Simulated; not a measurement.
Structure optimisation: phosphorus, simple cubic

Level of theory: DFT, PBE, plane waves (420 eV) with PAW, scalar-relativistic.

k-point mesh 12×12×12, Fermi-Dirac smearing 0.1 eV, no spin polarisation. Cell and atoms relax.

Starting structure:

```cif
data_structure
_symmetry_space_group_name_H-M 'P 1'
_symmetry_Int_Tables_number 1
_cell_length_a 2.5428
_cell_length_b 2.5428
_cell_length_c 2.5428
_cell_angle_alpha 90.000
_cell_angle_beta 90.000
_cell_angle_gamma 90.000
_cell_volume 16.44
loop_
_atom_site_label
_atom_site_type_symbol
_atom_site_fract_x
_atom_site_fract_y
_atom_site_fract_z
_atom_site_occupancy
P1 P 0.00000 0.00000 0.00000 1
```

**Question.** The pressure at the start is -9.5 GPa. By how much does the volume change?

**Answer.** From 16.44 to 14.59 Å³ per atom, -11.2 %. The final cell has a = 2.444 Å.

**Question.** How much energy does the relaxation gain?

**Answer.** 57.9 meV per atom.

Timing: the PBE relaxation behind this took 5.3 s on one thread of Intel Xeon Platinum 8259CL (Skylake/Cascade Lake). The host was shared with other jobs. The program was a development build.
